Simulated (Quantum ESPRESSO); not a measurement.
# CdS (Hawleyite): zone-centre phonons, part 2 of 4

Which modes does CdS (Hawleyite) have at the zone centre?

Quantum ESPRESSO 7.5; DFT LDA, scalar-relativistic, plane waves, JTH PAW pseudopotentials.

So far. Step 2 (A first look): A gap of 0.84 eV opens on this mesh, so the crystal is taken as an insulator; the start stands at -2.6 GPa. Step 4 (Ground state): The cell stands at -0.14 GPa, close enough for phonons.

**5. Zone-centre response**

At q = 0 one unit cell holds all displacements; symmetry groups them into irreducible representations that are solved one by one. The response to a field gives ε∞ and the Born charges, which polar modes need.

ph.in

```
phonons
&INPUTPH
  prefix = 'x'
  outdir = './tmp'
  fildyn = 'g.dyn'
  tr2_ph = 1.0d-18
  epsil  = .true.
/
0.000000000000 0.000000000000 0.000000000000
```

Launch:

```console
$ OMP_NUM_THREADS=1 mpirun -n 4 ph.x -nk 4 -in ph.in > ph.out
```

Output:

```text
[banners, grids, parts of the stress and lines that vanish by symmetry left out]
[banner, memory and clock lines left out]
Program PHONON v.7.5

     ./tmp/x.save/

     file Cd.upf: wavefunction(s)  0S 5P 0P 4D 0D renormalized
     file S.upf: wavefunction(s)  3S 0S 3P 0P renormalized

     IMPORTANT: XC functional enforced from input :
     Exchange-correlation= PW
                           (   1   4   0   0   0   0   0)
     Any further DFT definition will be discarded
     Please, verify this is what you really want

     G-vector sticks info

     negative rho (up, down):  5.268E-02 0.000E+00
     Reading collected, re-writing distributed wavefunctions in ./tmp/

     Number and degeneracy of irreps per q-point
       N         xq(1)         xq(2)         xq(3)   N irreps
       1   0.000000000   0.000000000   0.000000000       2
        3   3

     Calculation of q =    0.0000000   0.0000000   0.0000000

     phonons

     bravais-lattice index     =            0
     lattice parameter (alat)  =       7.6924  a.u.
     unit-cell volume          =     321.8579 (a.u.)^3
     number of atoms/cell      =            2
     number of atomic types    =            2
     kinetic-energy cut-off    =      50.0000  Ry
     charge density cut-off    =     400.0000  Ry
     convergence threshold     =      1.0E-18
     beta                      =       0.7000
     number of iterations used =            4
     Exchange-correlation= PW
                           (   1   4   0   0   0   0   0)

     celldm(1)=    7.69236  celldm(2)=    0.00000  celldm(3)=    0.00000
     celldm(4)=    0.00000  celldm(5)=    0.00000  celldm(6)=    0.00000

     crystal axes: (cart. coord. in units of alat)
               a(1) = ( -0.7071  0.0000  0.7071 )
               a(2) = (  0.0000  0.7071  0.7071 )
               a(3) = ( -0.7071  0.7071  0.0000 )

     reciprocal axes: (cart. coord. in units 2 pi/alat)
               b(1) = ( -0.7071 -0.7071  0.7071 )
               b(2) = (  0.7071  0.7071  0.7071 )
               b(3) = ( -0.7071  0.7071 -0.7071 )

     Atoms inside the unit cell:

     Cartesian axes

     site n.  atom      mass           positions (alat units)
        1  Cd    112.4140   tau(    1) = (    0.00000    0.00000    0.00000  )
        2  S      32.0600   tau(    2) = (   -0.35355    0.35355    0.35355  )

     Computing dynamical matrix for
                    q = (   0.0000000   0.0000000   0.0000000 )

     25 Sym.Ops. (with q -> -q+G )

     G cutoff =  599.5421  (  43599 G-vectors)     FFT grid: ( 50, 50, 50)
     G cutoff =  299.7711  (  15353 G-vectors)  smooth grid: ( 36, 36, 36)
     number of k points=    29
                       cart. coord. in units 2pi/alat
        k(    1) = (   0.0000000   0.0000000   0.0000000), wk =   0.0039062
        k(    2) = (  -0.0883883   0.0883883  -0.0883883), wk =   0.0312500
        k(    3) = (  -0.1767767   0.1767767  -0.1767767), wk =   0.0312500
        [... further k-points left out ...]

     PseudoPot. # 1 for Cd read from file:
     ./pseudo/Cd.upf
     Pseudo is Projector augmented-wave + core cor, Zval = 12.0
     Shape of augmentation charge: BESSEL
     Using radial grid of 1087 points,  6 beta functions with:
                l(1) =   0
                l(2) =   0
                l(3) =   1
                l(4) =   1
                l(5) =   2
                l(6) =   2
     Q(r) pseudized with 0 coefficients

     PseudoPot. # 2 for S  read from file:
     ./pseudo/S.upf
     Pseudo is Projector augmented-wave + core cor, Zval =  6.0
     Shape of augmentation charge: SINC**2
     Using radial grid of  999 points,  4 beta functions with:
                l(1) =   0
                l(2) =   0
                l(3) =   1
                l(4) =   1
     Q(r) pseudized with 0 coefficients

     Mode symmetry, T_d (-43m)  point group:

     Electric field:
     Dielectric constant
     Born effective charges as d Force / d E

     Atomic displacements:
     There are    2 irreducible representations

     Representation     1      3 modes -  To be done

     Representation     2      3 modes -  To be done

     Alpha used in Ewald sum =   2.8000

     negative rho (up, down):  5.268E-02 0.000E+00

     Electric Fields Calculation

      iter #   1   av.it.:   7.7
      thresh= 1.000E-02 alpha_mix =  0.700 |ddv_scf|^2 =  1.049E-07

      iter #   2   av.it.:  15.6
      thresh= 3.239E-05 alpha_mix =  0.700 |ddv_scf|^2 =  1.287E-08

      iter #   3   av.it.:  15.3
      thresh= 1.134E-05 alpha_mix =  0.700 |ddv_scf|^2 =  1.751E-10

      iter #   4   av.it.:  15.4
      thresh= 1.323E-06 alpha_mix =  0.700 |ddv_scf|^2 =  4.200E-12

      iter #   5   av.it.:  15.6
      thresh= 2.049E-07 alpha_mix =  0.700 |ddv_scf|^2 =  1.907E-13

      iter #   6   av.it.:  15.2
      thresh= 4.367E-08 alpha_mix =  0.700 |ddv_scf|^2 =  6.096E-16

      iter #   7   av.it.:  15.7
      thresh= 2.469E-09 alpha_mix =  0.700 |ddv_scf|^2 =  2.524E-17

      iter #   8   av.it.:  16.1
      thresh= 5.024E-10 alpha_mix =  0.700 |ddv_scf|^2 =  5.891E-20

     End of electric fields calculation

          Dielectric constant in cartesian axis

          (       7.627146095      -0.000000000       0.000000000 )
          (      -0.000000000       7.627146095      -0.000000000 )
          (       0.000000000      -0.000000000       7.627146095 )

          Effective charges (d Force / dE) in cartesian axis without acoustic sum rule applied (asr)

           atom    1  Cd    Mean Z*:        2.17339
      Ex  (        2.17339       -0.00000        0.00000 )
      Ey  (        0.00000        2.17339        0.00000 )
      Ez  (       -0.00000        0.00000        2.17339 )
           atom    2  S     Mean Z*:       -2.19868
      Ex  (       -2.19868        0.00000        0.00000 )
      Ey  (        0.00000       -2.19868        0.00000 )
      Ez  (       -0.00000       -0.00000       -2.19868 )

          Effective charges Sum: Mean:       -0.02529
             -0.02529        0.00000       -0.00000
              0.00000       -0.02529       -0.00000
              0.00000        0.00000       -0.02529

          Effective charges (d Force / dE) in cartesian axis with asr applied:
           atom    1  Cd    Mean Z*:        2.18604
      E*x (        2.18604       -0.00000        0.00000 )
      E*y (       -0.00000        2.18604       -0.00000 )
      E*z (        0.00000        0.00000        2.18604 )
           atom    2  S     Mean Z*:       -2.18604
      E*x (       -2.18604        0.00000       -0.00000 )
      E*y (        0.00000       -2.18604        0.00000 )
      E*z (       -0.00000       -0.00000       -2.18604 )

     Representation #   1 modes #   1   2   3

     Self-consistent Calculation

      iter #   1   av.it.:   6.8
      thresh= 1.000E-02 alpha_mix =  0.700 |ddv_scf|^2 =  8.510E-08

      iter #   2   av.it.:  16.2
      thresh= 2.917E-05 alpha_mix =  0.700 |ddv_scf|^2 =  1.151E-08

      iter #   3   av.it.:  15.9
      thresh= 1.073E-05 alpha_mix =  0.700 |ddv_scf|^2 =  1.154E-10

      iter #   4   av.it.:  15.6
      thresh= 1.074E-06 alpha_mix =  0.700 |ddv_scf|^2 =  4.671E-13

      iter #   5   av.it.:  16.3
      thresh= 6.835E-08 alpha_mix =  0.700 |ddv_scf|^2 =  9.981E-15

      iter #   6   av.it.:  16.2
      thresh= 9.990E-09 alpha_mix =  0.700 |ddv_scf|^2 =  2.870E-16

[...]
End of self-consistent calculation

     Convergence has been achieved

     Representation #   2 modes #   4   5   6

     Self-consistent Calculation

[...]
iter #   2   av.it.:  16.1
      thresh= 8.214E-05 alpha_mix =  0.700 |ddv_scf|^2 =  2.970E-08

      iter #   3   av.it.:  16.3
      thresh= 1.723E-05 alpha_mix =  0.700 |ddv_scf|^2 =  3.459E-10

      iter #   4   av.it.:  16.1
      thresh= 1.860E-06 alpha_mix =  0.700 |ddv_scf|^2 =  5.134E-12

      iter #   5   av.it.:  16.6
      thresh= 2.266E-07 alpha_mix =  0.700 |ddv_scf|^2 =  6.678E-14

      iter #   6   av.it.:  16.6
      thresh= 2.584E-08 alpha_mix =  0.700 |ddv_scf|^2 =  1.037E-15

      iter #   7   av.it.:  15.8
      thresh= 3.221E-09 alpha_mix =  0.700 |ddv_scf|^2 =  2.233E-17

      iter #   8   av.it.:  16.3
      thresh= 4.726E-10 alpha_mix =  0.700 |ddv_scf|^2 =  1.285E-19

     End of self-consistent calculation

     Convergence has been achieved

     Number of q in the star =    1
     List of q in the star:
          1   0.000000000   0.000000000   0.000000000

          Dielectric constant in cartesian axis

          (       7.627146095      -0.000000000       0.000000000 )
          (      -0.000000000       7.627146095      -0.000000000 )
          (       0.000000000      -0.000000000       7.627146095 )

          Effective charges (d Force / dE) in cartesian axis without acoustic sum rule applied (asr)

           atom    1  Cd    Mean Z*:        2.17339
      Ex  (        2.17339       -0.00000        0.00000 )
      Ey  (        0.00000        2.17339        0.00000 )
      Ez  (       -0.00000        0.00000        2.17339 )
           atom    2  S     Mean Z*:       -2.19868
      Ex  (       -2.19868        0.00000        0.00000 )
      Ey  (        0.00000       -2.19868        0.00000 )
      Ez  (       -0.00000       -0.00000       -2.19868 )

          Effective charges Sum: Mean:       -0.02529
             -0.02529        0.00000       -0.00000
              0.00000       -0.02529       -0.00000
              0.00000        0.00000       -0.02529

          Effective charges (d Force / dE) in cartesian axis with asr applied:
           atom    1  Cd    Mean Z*:        2.18604
      E*x (        2.18604       -0.00000        0.00000 )
      E*y (       -0.00000        2.18604       -0.00000 )
      E*z (        0.00000        0.00000        2.18604 )
           atom    2  S     Mean Z*:       -2.18604
      E*x (       -2.18604        0.00000       -0.00000 )
      E*y (        0.00000       -2.18604        0.00000 )
      E*z (       -0.00000       -0.00000       -2.18604 )

     Diagonalizing the dynamical matrix

     q = (    0.000000000   0.000000000   0.000000000 )

 **************************************************************************
     freq (    1) =       0.018531 [THz] =       0.618115 [cm-1]
     freq (    2) =       0.018531 [THz] =       0.618115 [cm-1]
     freq (    3) =       0.018531 [THz] =       0.618115 [cm-1]
     freq (    4) =       7.309393 [THz] =     243.815112 [cm-1]
     freq (    5) =       7.309393 [THz] =     243.815112 [cm-1]
     freq (    6) =       7.309393 [THz] =     243.815112 [cm-1]
 **************************************************************************

     Mode symmetry, T_d (-43m)  point group:

     freq (   1-   3) =          0.6  [cm-1]   --> T_2  G_15 P_4   I+R
     freq (   4-   6) =        243.8  [cm-1]   --> T_2  G_15 P_4   I+R
```

The job ended after 84 s (4 MPI ranks of Intel Xeon Platinum 8488C (Sapphire Rapids), shared host).

Numbers from this step:

```yaml
miss_of_the_charge_sum_rule: 0.02529 e
largest_acoustic_frequency_at_the_zone_centre_before_the_sum_rule: 0.62 cm⁻¹
highest_optical_zone_centre_mode_no_lo_to_term: 243.8 cm⁻¹
lowest_optical_zone_centre_mode: 243.8 cm⁻¹
mean_high_frequency_dielectric_constant: 7.627
largest_born_charge_in_size_third_of_the_trace: 2.199 e
```

Born charge (rows field, columns displacement), before the sum rule (e), principal values of the symmetric part by kind of site:

```
atom  atoms with these values    low  middle   high   mean
 Cd1                        1   2.17    2.17   2.17   2.17
  S2                        1  -2.20   -2.20  -2.20  -2.20
```

In full for Cd1:

```
2.17 0.00 0.00
0.00 2.17 0.00
0.00 0.00 2.17
```

High-frequency dielectric tensor:

```
7.63 0.00 0.00
0.00 7.63 0.00
0.00 0.00 7.63
```

The acoustic modes at Γ come out as far as 0.6 cm⁻¹ from zero, where they should vanish, a small numerical error; the Born charges miss their sum rule by 0.025 e, which is fair.

**6. Modes with the sum rule**

A rigid shift of the crystal must cost nothing, but grids and finite bases break this; the acoustic sum rule is imposed before the matrix is diagonalised again. With Born charges the intensities follow, and the static dielectric tensor.

dynmat.in

```
&INPUT
  fildyn = 'g.dyn'
  asr    = 'simple'
  fileig = 'dynmat.eig'
  lperm  = .true.
/
```

Launch:

```console
$ dynmat.x -in dynmat.in > dynmat.out
```

Output:

```text
[banner, memory and clock lines left out]
Program DYNMAT v.7.5

     Reading Dynamical Matrix from file g.dyn
     ...Force constants read
     ...epsilon and Z* read
     A direction for q was not specified:TO-LO splitting will be absent

     Polarizability (A^3 units)
     multiply by 0.311619 for Clausius-Mossotti correction
        25.152679   -0.000000    0.000000
        -0.000000   25.152679   -0.000000
         0.000000   -0.000000   25.152679

     IR activities are in (D/A)^2/amu units

# mode   [cm-1]    [THz]      IR
    1      0.00    0.0000    0.0000
    2      0.00    0.0000    0.0000
    3      0.00    0.0000    0.0000
    4    243.81    7.3093    4.4197
    5    243.81    7.3093    4.4197
    6    243.81    7.3093    4.4197

Electronic dielectric permittivity tensor (relative, adimensional)
         7.627146   -0.000000    0.000000
        -0.000000    7.627146   -0.000000
         0.000000   -0.000000    7.627146

 ... with zone-center polar mode contributions
        10.951909    0.000000    0.000000
         0.000000   10.951909    0.000000
         0.000000    0.000000   10.951909
```

Wall time 0.78 s (1 thread).

This step gave:

```yaml
mean_static_dielectric_constant: 10.95
```

Unit eigenvectors of the mass-weighted matrix after the sum rule; no LO-TO term. Modes at Γ, with each element's share of the kinetic energy:

```
mode  frequency (cm⁻¹)  symmetry  Cd %  S %
   1               0.0  acoustic    78   22
   2               0.0  acoustic    78   22
   3               0.0  acoustic    78   22
   4             243.8        T2    22   78
   5             243.8        T2    22   78
   6             243.8        T2    22   78
```

Displacements in mode 5 (243.8 cm⁻¹), the largest set to 1:
```
Cd1  0.00  0.00 -0.29
S2   0.00  0.00  1.00
```

Degenerate modes summed, no LO-TO term. Lines of the infrared spectrum (strongest = 100):

```
position (cm⁻¹)  lines merged  label  IR intensity, relative
            244             3     T2                     100
```

Static dielectric tensor (ions relaxed, fixed cell):

```
10.95  0.00  0.00
 0.00 10.95  0.00
 0.00  0.00 10.95
```

The rule moves no optical mode by more than 0.1 cm⁻¹.

**7. Modes along a direction of q (1 0 0)**

A longitudinal polar mode sets up a macroscopic field that stiffens it; the term hangs on the direction from which q goes to zero.

dynmat.in

```
&INPUT
  fildyn = 'g.dyn'
  asr    = 'simple'
  fileig = 'dynmat.eig'
  q(1)   = 1.0
  q(2)   = 0.0
  q(3)   = 0.0
/
```

Launch:

```console
$ dynmat.x -in dynmat.in > dynmat.out
```

Output:

```text
[banner, memory and clock lines left out]
Program DYNMAT v.7.5

     Reading Dynamical Matrix from file g.dyn
     ...Force constants read
     ...epsilon and Z* read

     Polarizability (A^3 units)
     multiply by 0.311619 for Clausius-Mossotti correction
        25.152679   -0.000000    0.000000
        -0.000000   25.152679   -0.000000
         0.000000   -0.000000   25.152679

     IR activities are in (D/A)^2/amu units

# mode   [cm-1]    [THz]      IR
    1      0.00    0.0000    0.0000
    2      0.00    0.0000    0.0000
    3      0.00    0.0000    0.0000
    4    243.81    7.3093    4.4197
    5    243.81    7.3093    4.4197
    6    292.16    8.7587    4.4197
```

The job ended after 0.72 s (1 thread).

Numbers from this step:

```yaml
highest_mode_moved_by_the_lo_to_term: 292.2 cm⁻¹
```

Zone-centre frequencies as printed; negative means imaginary. Modes:

```
mode  frequency (cm⁻¹)
   1                 0
   2                 0
   3                 0
   4             243.8
   5             243.8
   6             292.2
```

The field moves one mode, from 244 to 292 cm⁻¹; the others stay.

**8. Ground state, volume × 0.94**

Bonds stiffen under compression, so frequencies follow the volume; the atoms are not relaxed anew.

scf.in

```
&CONTROL
  calculation = 'scf'
  prefix      = 'x'
  outdir      = './tmp'
  pseudo_dir  = './pseudo'
  tprnfor     = .true.
  tstress     = .true.
/
&SYSTEM
  ibrav       = 0
  nat         = 2
  ntyp        = 2
  ecutwfc     = 50.0
  ecutrho     = 400.0
  occupations = 'fixed'
  nbnd        = 11
/
&ELECTRONS
  conv_thr         = 1.0d-12
  mixing_beta      = 0.7
  electron_maxstep = 100
/
ATOMIC_SPECIES
 Cd    112.4140  Cd.upf
 S      32.0600  S.upf
CELL_PARAMETERS angstrom
    -2.819606323    0.000000000    2.819606323
     0.000000000    2.819606323    2.819606323
    -2.819606323    2.819606323    0.000000000
ATOMIC_POSITIONS crystal
 Cd     0.000000000   0.000000000   0.000000000
 S      0.250000000   0.250000000   0.250000000
K_POINTS automatic
 8 8 8 0 0 0
```

Launch:

```console
$ OMP_NUM_THREADS=1 mpirun -n 4 pw.x -nk 4 -in scf.in > scf.out
```

Output:

```text
[banners, grids, parts of the stress and lines that vanish by symmetry left out]
[banner, memory and clock lines left out]
Program PWSCF v.7.5

[...]
kinetic-energy cutoff     =      50.0000  Ry
     charge density cutoff     =     400.0000  Ry
     scf convergence threshold =      1.0E-12
[...]
Exchange-correlation= SLA PW NOGX NOGC
                           (   1   4   0   0   0   0   0)
[...]
24 Sym. Ops. (no inversion) found
[...]
number of k points=    29
[...]
c_bands:  3 eigenvalues not converged
     c_bands:  1 eigenvalues not converged
     c_bands:  2 eigenvalues not converged
[...]
c_bands:  2 eigenvalues not converged
     c_bands:  2 eigenvalues not converged
     c_bands:  2 eigenvalues not converged
     c_bands:  1 eigenvalues not converged
     c_bands:  1 eigenvalues not converged
[...]
End of self-consistent calculation
[...]
highest occupied, lowest unoccupied level (ev):     7.1084    8.1548
!    total energy              =    -435.65483179 Ry
[...]
convergence has been achieved in  11 iterations
[...]
atom    1 type  1   force =     0.00000000   -0.00000000    0.00000000
     atom    2 type  2   force =     0.00000000    0.00000000   -0.00000000
     Total force =     0.000000     Total SCF correction =     0.000000
[...]
total   stress  (Ry/bohr**3)                   (kbar)     P=       47.18
[...]
XML data file, charge density, pseudopotentials, collected wavefunctions
```

Run time: 8.6 s. Hardware: 4 MPI ranks; 33 s of CPU time.

Numbers from this step:

```
volume per atom   : 22.42 Å³
pressure          : 4.718 GPa
gap on the k-mesh : 1.046 eV
```

(Part 2 of 4 ends here.)

[Host names and launcher messages were left out of these logs when they were recorded.]

[Logs are printed without paths, hosts, clocks, repeated set-up lines and the standing remarks that a program may print on its own settings, such as how far it seeks lower states.]

[Hosts, paths, dates, database ids (printed as entryN), source tags and the programs' standing remarks are cut or masked in the printed files.]
